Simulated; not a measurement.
All numbers below come from an electronic-structure code, DFT PBE, scalar-relativistic, plane waves, PAW. All cells share a 420 eV cutoff and Γ-centred k meshes spaced at most about 0.3 Å⁻¹ (2π included). No spin polarisation.

These are static total energies at zero pressure.

Two forms of Al₂GaP₃ were relaxed alike.

A.

```xyz
12
Lattice="5.8298 -3.3647 0.0000 5.8298 3.3647 0.0000 0.0000 0.0000 6.3889" Properties=species:S:1:pos:R:3 pbc="T T T"
Al    3.8847   -1.1206    0.0008
Al    7.7748   -1.1206    0.0008
Al    7.7748    1.1206    3.1952
Al    3.8847    1.1206    3.1952
Ga    5.8298    2.2442    6.3818
Ga    5.8298   -2.2442    3.1874
P     7.7743    1.1212    0.8041
P     3.8852    1.1212    0.8041
P     5.8298   -2.2395    0.7932
P     3.8852   -1.1212    3.9986
P     7.7743   -1.1212    3.9986
P     5.8298    2.2395    3.9876
```

B.

```xyz
12
Lattice="3.3730 -5.8415 0.0000 3.3730 5.8415 0.0000 -2.2484 0.0000 6.3606" Properties=species:S:1:pos:R:3 pbc="T T T"
Al    1.1264    0.9734    6.3606
Al    1.1231   -2.9201    6.3604
Al    2.2506   -0.9734    3.1803
Al    2.2473    2.9201    3.1802
Ga    3.3728    4.8690    0.0009
Ga    2.2486   -4.8690    3.1812
P     2.2447   -0.9737    5.5633
P    -1.1218    0.9775    5.5695
P     2.2507    2.9176    5.5630
P     3.3689    0.9737    2.3830
P     0.0024   -0.9775    2.3892
P     3.3749   -2.9176    2.3827
```

Question: Which would you expect to be lower, and how large is the difference?

Answer: B is lower, by 6 meV/atom. A has Al and Ga ordered on wurtzite sites, space group Cmc2_1 (No. 36), 20.9 Å³/atom and a gap of 1.71 eV on its mesh; B has Al and Ga ordered on zinc blende sites, space group Cc (No. 9), 20.9 Å³/atom and a gap of 1.66 eV. In A, around Al lie 4 P at 2.38–2.39 Å; Ga is surrounded by 4 P at 2.38–2.39 Å; around P on a site of symmetry 1 lie 3 Al at 2.38–2.39 Å and 1 Ga at 2.39 Å; 1 more site not described. In B, Al on its first site has 4 P at 2.38 Å; around Ga lie 4 P at 2.39 Å; P on its first site has 3 Al at 2.38 Å and 1 Ga at 2.39 Å; 3 more sites not described. Both come from invented guesses.

Kohn–Sham gaps at this level usually fall short of measured ones. Cells relaxed within their symmetry can be saddle points.
